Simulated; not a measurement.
Na₂Te built on the antifluorite prototype, relaxed with r2SCAN: the symmetry is Fm-3m (No. 225, cubic); a = 7.278 Å in the conventional setting, 32.13 Å³ an atom. Te has 8 Na at 3.15 Å; Na has 4 Te at 3.15 Å. One-shot G0W0@r2SCAN in a PAW code on a 4×4×4 mesh (contour deformation, no spin-orbit coupling), from an r2SCAN gap of 2.666 eV over the mesh points (the G0W0 gap is direct on the mesh); the number N of bands summed and the screening cutoff rise together. No spin polarisation and no zero-point or thermal motion.

```tsv
N	cutoff (eV)	1000/N	G0W0 gap (eV)
235	100	4.255	3.750
545	180	1.835	3.815
```

**Lay a straight line in 1000/N through these rows.** The slope is -0.0269 eV per unit of 1000/N and the intercept 3.864 eV.

**Predict the gap at N = 1042 (260 eV).** 3.864 + (-0.0269) × 0.960 = 3.838 eV; the run gives 3.843 eV, +0.005 eV from the line.

**With that run's result added, what limit do the last two rows suggest?** Their slope is (3.843 − 3.815)/(0.960 − 1.835) = -0.0320, which meets 1/N = 0 at 3.87 eV, against 3.864 eV from the first line. The slope steepens, so 1/N isn't yet asymptotic and the true limit probably lies higher still; the k mesh isn't extrapolated.

No spin-orbit coupling is included; it can move band edges with weight on the heavy atoms by tenths of an eV.

Time and hardware: 3 timed runs behind this (inputs of 3 atoms) needed 6.1 to 16 s of wall time each, on one NVIDIA H100 GPU, with 2 threads of AMD EPYC 7R13 (Zen 3). The hosts were shared with other jobs. The program was a development build.
